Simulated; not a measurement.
**Competing defect configurations in cubic perovskite KZnF3, charge 0**

Calculated with an electronic-structure code (density functional theory, PAW, plane waves); no spin–orbit coupling unless a column names it. Supercell Zn8K8F24, charge 0, a = 8.105 Å, b = 8.105 Å, c = 8.105 Å, α = 90.00°, β = 90.00°, γ = 90.00°, the single k point (¼, ¼, ¼) without its symmetry partners. All starts hold the same atoms, so total energies compare directly. Each was relaxed with PBEsol in a fixed cell; other functionals are single points on PBEsol atoms.

Starts (places in fractions of the cell):
- start 1: K started on a Zn site and Zn started on a K site, 3.51 Å apart on the ideal sites at (0.250, 0.250, 0.250; 0.000, 0.000, 0.000)
- start 2: K started on a F site and F started on a K site, 4.96 Å apart on the ideal sites at (0.250, 0.250, 0.500; 0.000, 0.000, 0.000)
- start 3: K started on a F site and F started on a K site, 2.87 Å apart on the ideal sites at (0.250, 0.250, 0.500; 0.000, 0.000, 0.500)

Task: Which start is likely to end lowest, and by about how much?

Result: PBEsol: start 1, start 2 (one structure), by 0.35 eV over the next; HSE06: start 1, start 2 (one structure), by 0.39 eV over the next.

```csv
start,PBEsol energy above the lowest (eV),HSE06 energy above the lowest (eV),"moment (μB; PBEsol, HSE06)",nearest atoms at the end (Å)
start 1,0.00,0.00,0 (no spin),"F 2.33, F 2.33, F 2.34, F 2.43"
start 2,0.00,0.00,0 (no spin),"F 2.32, F 2.33, F 2.34, F 2.44"
start 3,0.35,0.39,0 (no spin),"F 2.37, F 2.66, F 2.66, F 2.68"
```

The functionals agree on the lowest. By HSE06 the Boltzmann weight of the second against the lowest is about 0.01 at 1000 K, before site counts and vibrations. In start 2, start 3 an atom moved over 1.2 Å, so the end is another structure than the start's name says.

Nearest atoms count from the first placed atom, else from the first vacant site. Each end is a point of small forces, not tested as a minimum, and a lower structure may exist that no start reached. The ideal cubic host may itself distort, and open points of one kind can be equal by symmetry.

Wall time of the runs with 40 atoms in the input: HSE06 single point (3 runs), 32 s to 4 min each; PBEsol relaxation (3 runs), 21 s to 3.9 min each. They ran on 8 threads of various AMD EPYC and Intel Xeon processors. Launch command: `dft run in.yaml --threads 8 --pin off --max-ram 13300MiB --runs-dir r --events-out ev --progress --plain`. This isn't a like-for-like benchmark. The machines were shared, so the times are rough. The program was a development build.
